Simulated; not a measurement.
## NbW: band structure with PBEsol

The system is NbW.

```
Nb W
1.0
     0.00000    2.67934    2.67934
     2.67934    0.00000    2.67934
     2.67934    2.67934    0.00000
Nb W
1 1
Direct
  0.00000 0.00000 0.00000
  0.50000 0.50000 0.50000
```

The cell was built by a generator and needn't be a form met in nature.

```yaml
Program: an electronic-structure code
Task: band structure
Functional: PBEsol
Potentials_or_basis: built-in PAW
Cutoff: "420 eV (not typed: the program's choice for these potentials)"
k_mesh: 9 × 9 × 9
Occupations: fermi-dirac, width 0.05 eV
Spin: spin-orbit coupling, no magnetisation
Path: "[[\"G\", \"X\", \"W\", \"K\", \"G\", \"L\", \"U\", \"W\", \"L\", \"K\"], [\"U\", \"X\"]]"
Points_for_each_segment_of_the_path: 14
```

* Pressure: -5.9 GPa
* Band gap on the k mesh: none (metal or under the smearing width)

Levels at the corners of the path, in eV from the Fermi level:
| point | band 23 | band 24 | band 25 | band 26 | band 27 | band 28 | band 29 | band 30 |
| --- | --- | --- | --- | --- | --- | --- | --- | --- |
| Γ | -3.09 | -3.09 | -3.09 | -3.09 | -2.93 | -2.93 | 4.85 | 4.85 |
| X | -1.81 | -1.81 | -0.02 | -0.02 | 1.23 | 1.23 | 1.51 | 1.51 |
| W | -2.28 | -2.28 | -0.10 | -0.10 | 0.33 | 0.33 | 1.50 | 1.50 |
| K | -1.72 | -1.72 | -1.63 | -1.63 | 0.48 | 0.48 | 2.32 | 2.32 |
| Γ | -3.09 | -3.09 | -3.09 | -3.09 | -2.93 | -2.93 | 4.85 | 4.85 |
| L | -0.39 | -0.39 | -0.39 | -0.39 | -0.18 | -0.18 | 0.80 | 0.80 |
| U | -1.72 | -1.72 | -1.63 | -1.63 | 0.48 | 0.48 | 2.32 | 2.32 |
| W | -2.28 | -2.28 | -0.10 | -0.10 | 0.33 | 0.33 | 1.50 | 1.50 |
| L | -0.39 | -0.39 | -0.39 | -0.39 | -0.18 | -0.18 | 0.80 | 0.80 |
| K | -1.72 | -1.72 | -1.63 | -1.63 | 0.48 | 0.48 | 2.32 | 2.32 |
| U | -1.72 | -1.72 | -1.63 | -1.63 | 0.48 | 0.48 | 2.32 | 2.32 |
| X | -1.81 | -1.81 | -0.02 | -0.02 | 1.23 | 1.23 | 1.51 | 1.51 |

It took 17 s on 2 threads of Arm Neoverse V2, with other jobs on the host, peak memory 0.51 GiB.

Caveat: the PAW data sets come from PBE, with cores solved anew for the run's functional, which leaves a small shift of forces and pressure.
